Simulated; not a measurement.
Computed properties of BiB2P (ordering on zincblende)

All numbers come from an electronic-structure code. No magnetic order. The prototype was imposed, so other structures may be more stable.

The cell is an ordered 4-atom cell of BiB2P on the zincblende lattice (R3m); cell and atoms were relaxed with r2SCAN. It is trigonal, R3m (No. 160); conventional cell a = 3.545 Å, c = 17.534 Å, 15.90 Å³ an atom. Around P lie 4 B at 1.92–2.13 Å; around Bi lie 4 B at 2.25–2.39 Å and 6 Bi at 3.54 Å; around B lie 3 P at 2.13 Å and 1 Bi at 2.39 Å; around B lie 1 P at 1.92 Å and 3 Bi at 2.25 Å.

```xyz
4
Lattice="1.7723 1.0232 5.8446 -1.7723 1.0232 5.8446 0.0000 -2.0465 5.8446" Properties=species:S:1:pos:R:3 pbc="T T T"
P     0.0000    0.0000    0.0498
Bi    0.0000    0.0000    8.7534
B     0.0000    0.0000   11.1482
B     0.0000    0.0000    1.9657
```

On this one geometry the levels give:

| level | k mesh | gap (eV) | kind | edges | least direct gap (eV) | rough cost |
| --- | --- | --- | --- | --- | --- | --- |
| PBE | 8×8×8 | 0.01 | indirect | Γ → F | 0.66 | 14 core-seconds |
| PBE+SOC | 8×8×8 | none (overlap 0.12) | – | – | – | 70 core-seconds |
| r2SCAN | 8×8×8 | 0.09 | indirect | Γ → F | 0.76 | 29 core-seconds |
| HSE06 | 6×6×6 | 0.49 | indirect | Γ → F | 1.26 | 6 core-minutes |

All runs use a smearing of 0.02 eV.
Wave cutoffs: 420 eV, 500 eV (r2SCAN).
Costs come from shared machines and give only the order; PBE's includes the band path. The runs had 2 threads of Arm Neoverse V1 (shared host).

With HSE06 the valence top lies at Γ and the conduction bottom at F, 0.49 eV higher; the smallest vertical gap, at Γ, is 1.26 eV. Spin-orbit coupling changes the PBE gap by -0.14 eV, and no gap is left.

The levels disagree on the kind of gap: indirect with PBE, r2SCAN, HSE06; no gap with PBE+SOC.

Only the levels marked +SOC include spin-orbit coupling.

Where bands overlap the cell is a metal at that level, and these k meshes limit energies, forces and stress. Overlaps of a few tenths of an eV in semilocal functionals can be an artefact that a hybrid or GW lifts.
